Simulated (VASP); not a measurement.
# NaF in VASP: work function with PBE

Aim: the work function of NaF with PBE.

Program: VASP 6.6.1. These are calculated values, not measurements. Logs are shortened: lines on timing, memory, paths and dates and some standing lists are left out, and cuts for length are marked.

### Step 1. The slab as given

The cell holds a slab with vacuum, 8 atoms: a = 3.319 Å, b = 3.319 Å, c = 21.041 Å, α = 90.00°, β = 90.00°, γ = 90.00°.

The cell was built by a generator and needn't be a form met in nature.

### Step 2. Work function, PBE

Contents of INCAR:

```
PREC = Accurate ; ENCUT = 520
EDIFF = 1E-6 ; ISMEAR = 0
SIGMA = 0.03 ; LREAL = F
LASPH = T ; NELM = 100
ALGO = Normal ; ISIF = 2
LWAVE = F ; LCHARG = T
LDIPOL = T ; IDIPOL = 3
DIPOL = 0.5 0.5 0.500 ; GGA = PE
LVHAR = T ; LVACPOTAV = T
KPAR = 2
```

Contents of KPOINTS:

```
Automatic mesh
0
Gamma
  8 8 1
```

Contents of POSCAR:

```
NaF                                     
1.0
    3.3190602400      0.0000000000      0.0000000000
    0.0000000000      3.3190602400      0.0000000000
    0.0000000000      0.0000000000     21.0407900000
  Na              F             
     4     4
Direct
     0.0000000000000000    0.0000000000000000    0.3332347747602121
     0.5000000000000000    0.5000000000000000    0.4440038898207868
     0.0000000000000000    0.0000000000000000    0.5559961101792134
     0.5000000000000000    0.5000000000000000    0.6667652252397879
     0.5000000000000000    0.5000000000000000    0.3320228844563248
     0.0000000000000000    0.0000000000000000    0.4442528490121648
     0.5000000000000000    0.5000000000000000    0.5557471509878352
     0.0000000000000000    0.0000000000000000    0.6679771155436753
```

Potentials or basis: VASP PAW PBE potentials, release 64 (Na_pv, F).

Started as:

```console
cat potpaw_PBE.64/Na_pv/POTCAR potpaw_PBE.64/F/POTCAR > POTCAR
mpirun -np 2 vasp_std > vasp.out
```

OUTCAR:

```text
PREC = Accurate
   ENCUT = 520
   EDIFF = 1E-6
   ISMEAR = 0
   LREAL = F
   LASPH = T
   NELM = 100
   ISIF = 2
   GGA = PE

 ion  position               nearest neighbor table
   1  0.000  0.000  0.333-   6 2.34   5 2.35   5 2.35   5 2.35   5 2.35
   2  0.500  0.500  0.444-   6 2.35   6 2.35   6 2.35   6 2.35
   3  0.000  0.000  0.556-   7 2.35   7 2.35   7 2.35   7 2.35
   4  0.500  0.500  0.667-   7 2.34   8 2.35   8 2.35   8 2.35   8 2.35
   5  0.500  0.500  0.332-   1 2.35   1 2.35   1 2.35   1 2.35
   6  0.000  0.000  0.444-   1 2.34   2 2.35   2 2.35   2 2.35   2 2.35
   7  0.500  0.500  0.556-   4 2.34   3 2.35   3 2.35   3 2.35   3 2.35
   8  0.000  0.000  0.668-   4 2.35   4 2.35   4 2.35   4 2.35

  LATTYP: Found a simple tetragonal cell.
 ALAT       =     3.3190602400
 C/A-ratio  =     6.3393817763

  Lattice vectors:

 A1 = (   3.3190602400,   0.0000000000,   0.0000000000)
 A2 = (   0.0000000000,   3.3190602400,   0.0000000000)
 A3 = (   0.0000000000,   0.0000000000,  21.0407900000)

Analysis of symmetry for initial positions (statically):
=====================================================================
 Subroutine PRICEL returns:
 Original cell was already a primitive cell.

 Routine SETGRP: Setting up the symmetry group for a
 simple tetragonal supercell.

 Subroutine GETGRP returns: Found 16 space group operations
 (whereof  8 operations were pure point group operations)
 out of a pool of 16 trial point group operations.

The static configuration has the point symmetry C_4v.
 The point group associated with its full space group is D_4h.

Analysis of symmetry for dynamics (positions and initial velocities):
=====================================================================
 Subroutine PRICEL returns:
 Original cell was already a primitive cell.

 Routine SETGRP: Setting up the symmetry group for a
 simple tetragonal supercell.

 Subroutine GETGRP returns: Found 16 space group operations
 (whereof  8 operations were pure point group operations)
 out of a pool of 16 trial point group operations.

The dynamic configuration has the point symmetry C_4v.
 The point group associated with its full space group is D_4h.

 Subroutine INISYM returns: Found 16 space group operations
 (whereof  8 operations are pure point group operations),
 and found     1 'primitive' translations

----------------------------------------------------------------------------------------

                                     Primitive cell

  volume of cell :     231.7887
[... 104 lines left out ...]
   EMIN   =  10.00;   EMAX   =-10.00  energy-range for DOS
   EFERMI =   0.00;   METHOD = LEGACY
   ISMEAR =     0;   SIGMA  =   0.03  broadening in eV -4-tet -1-fermi 0-gaus
   EFERMI_NEDOS =   21; number of points for ismear=-14 and -15
   IALGO  =     38    algorithm
   IMIX   =      4    mixing-type and parameters
     AMIX     =   0.40;   BMIX     =  1.00
     AMIX_MAG =   1.60;   BMIX_MAG =  1.00
  volume/ion in A,a.u.               =      28.97       195.52
  Fermi-wavevector in a.u.,A,eV,Ry     =   1.019624  1.926810 14.145068  1.039633
  Thomas-Fermi vector in A             =   2.153148
   LORBIT       =      0    0 simple, 1 ext, 2 COOP (PROOUT), +10 PAW based schemes
   GGA     = PE    functional components
   LHFCALC =     F    Hartree Fock is set to
   AEXX    =    0.0000 exact exchange contribution
   IVDW    =     0    specifies the selected vdW correction
   LEPSILON=     F    determine dielectric tensor
   LRPA    =     F    only Hartree local field effects (RPA)
 non-spin polarized calculation
 Gauss-broadening in eV      SIGMA  =   0.03
  energy-cutoff  :      520.00
  volume of cell :      231.79
 maximum number of plane-waves:      6272
 NGX is ok and might be reduce to    28
   NGX = 13   NGY = 13   NGZ = 79

 dipolmoment           0.000000      0.000000      0.000000 electrons x Angstroem

 number of electron      56.0000012 magnetization

 dipolmoment           0.000000      0.000000     -0.000000 electrons x Angstroem

 Free energy of the ion-electron system (eV)
  ---------------------------------------------------
  ext. energy  EPLUGINS =         0.00000000
  ---------------------------------------------------
  free energy    TOTEN  =       -33.90492843 eV

  energy without entropy =      -33.90492843  energy(sigma->0) =      -33.90492843

 E-fermi :  -4.5588     XC(G=0):  -4.4963

 val. band max:       -4.7324959800   @ k =   0.0000   0.0000   0.0000
 cond. band min:       0.8869412374   @ k =   0.0000   0.0000   0.0000
 fundamental gap:      5.6194372173
 Fermi energy:        -4.5588071350

 k-point     1 :       0.0000    0.0000    0.0000
  band No.  band energies     occupation
      1     -24.3723      2.00000
      2     -24.3681      2.00000
      3     -24.1595      2.00000
      4     -24.1595      2.00000
      5     -24.1595      2.00000
      6     -24.1595      2.00000
[... 529 lines left out ...]
     32       7.6193      0.00000
     33       7.6358      0.00000

------------------------ aborting loop because EDIFF is reached ----------------------------------------

  FORCE on cell =-STRESS in cart. coord.  units (eV):
  Direction    XX          YY          ZZ          XY          YZ          ZX
  --------------------------------------------------------------------------------------
  -------------------------------------------------------------------------------------
  Total       -1.1118930     -1.1118930     -0.0967353      0.0000000      0.0000000      0.0000000
  in kB       -7.6856617     -7.6856617     -0.6686569      0.0000000      0.0000000      0.0000000
  external PRESSURE =      -5.3466601 kB  Pullay stress =       0.0000000 kB

 VOLUME and BASIS-vectors are now :
 -----------------------------------------------------------------------------
  energy-cutoff  :      520.00
  volume of cell :      231.79
      direct lattice vectors                 reciprocal lattice vectors
     3.319060240  0.000000000  0.000000000     0.301290103  0.000000000  0.000000000
     0.000000000  3.319060240  0.000000000     0.000000000  0.301290103  0.000000000
     0.000000000  0.000000000 21.040790000     0.000000000  0.000000000  0.047526733

 POSITION                                       TOTAL-FORCE (eV/Angst)
 -----------------------------------------------------------------------------------
      0.00000      0.00000      7.01152        -0.000000     -0.000000     -0.005137
      1.65953      1.65953      9.34219        -0.000000     -0.000000     -0.002059
      0.00000      0.00000     11.69860        -0.000000      0.000000      0.002059
      1.65953      1.65953     14.02927        -0.000000      0.000000      0.005137
      1.65953      1.65953      6.98602         0.000000     -0.000000     -0.003691
      0.00000      0.00000      9.34743        -0.000000      0.000000     -0.003131
      1.65953      1.65953     11.69336        -0.000000     -0.000000      0.003131
      0.00000      0.00000     14.05477        -0.000000      0.000000      0.003691
 -----------------------------------------------------------------------------------
    total drift:                                0.000000      0.000000     -0.000000

  FREE ENERGIE OF THE ION-ELECTRON SYSTEM (eV)
  ---------------------------------------------------
  free  energy   TOTEN  =       -33.9049284286 eV

  energy  without entropy=      -33.9049284286  energy(sigma->0) =      -33.90492843

 vacuum level on the upper side and lower side of the slab         2.056         2.056
```

It took 2.7 min on 2 MPI ranks of AMD EPYC 7R43 (Zen 3), shared host; peak memory 0.32 GiB.

Results:

- Free energy: -33.9049 eV
- Largest force: 0.005 eV/Å
- Band gap on the k mesh: 5.62 eV, direct
- Ionisation potential of the upper face: 6.79 eV

Forces in eV/Å, atoms in the order of the input:
```
Na   0.000  0.000 -0.005
Na   0.000  0.000 -0.002
Na   0.000  0.000  0.002
Na   0.000  0.000  0.005
F    0.000  0.000 -0.004
F    0.000  0.000 -0.003
F    0.000  0.000  0.003
F    0.000  0.000  0.004
```

As with any semilocal functional, this PBE gap is likely too small.
